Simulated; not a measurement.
**How the functional changes LuPO4 (zircon start)**

The compound was started in one structure type and brought to zero pressure at each level (plane-wave PAW code unnamed, Gaussian smearing of 0.05 eV, scalar-relativistic unless SOC, spin–orbit coupling, is named).

Whether the compound forms in this structure isn't claimed.

The cell at PBE (neighbours within 15 % of each site's shortest distance, so a longer bond may be listed from one end only): It takes space group I4_1/amd (No. 141, tetragonal). Conventional cell: a = 6.882 Å, b = 6.882 Å, c = 5.997 Å, α = 90.00°, β = 90.00°, γ = 90.00°. P (site symmetry -4m2) has 4 O at 1.56 Å as nearest neighbours. Lu (site symmetry -4m2) is surrounded by 8 O at 2.29 to 2.36 Å. O (site symmetry m) has 1 P at 1.56 Å as nearest neighbours.

```csv
level,cutoff (eV),k-mesh,final group,a (Å),c (Å),V (Å³/atom),gap (eV),B0 (GPa),E_f (eV/atom)
PBE,420,6×6×6,I4_1/amd,6.882,5.997,11.83,5.83,134,-2.96
```

Q: What does r²SCAN (500 eV, 4×4×4 mesh) give?

A: final group I4_1/amd, a (Å) 6.796, c (Å) 5.955, V (Å³/atom) 11.46, gap (eV) 6.87, B0 (GPa) 157, E_f (eV/atom) -3.27.

Volumes against PBE: r²SCAN −3.2 %. r²SCAN widens the gap by 1.05 eV over PBE, as meta-GGAs in the generalised Kohn–Sham scheme often do. The formation energy spans 0.31 eV/atom over the functionals (r²SCAN lowest, PBE highest); the spread holds the functional's effect on the elements as well as on the compound.

The heavy elements are treated without spin–orbit coupling. All functionals run on datasets generated with PBE. Gaps are (generalised) Kohn–Sham gaps. E_f is the formation energy from the elements run alike, at 0 K, without zero-point energy or any correction for the binding of gas molecules or dispersion between the molecules, chains or layers of the solid elements; it is good to about 0.01 eV/atom as a calculation.

All runs used the PAW datasets of the set soft_2.

Wall-clock times with 12 atoms in the input, where recorded: r2SCAN fixed-volume relaxation (5 runs), 20 to 25 s each; PBE fixed-volume relaxation (7 runs), 23 to 41 s each; r2SCAN single point, 28 s; PBE single point, 31 s. They ran on 4 threads of Arm Neoverse V2. Launch command: `dft run input.yaml --threads 4 --pin off --max-ram 8192MiB --backend cpu --events-out ev --progress --plain --runs-dir out`. The times give a sense of scale, and aren't a controlled comparison. The hosts were shared with other jobs. The program was a development build.
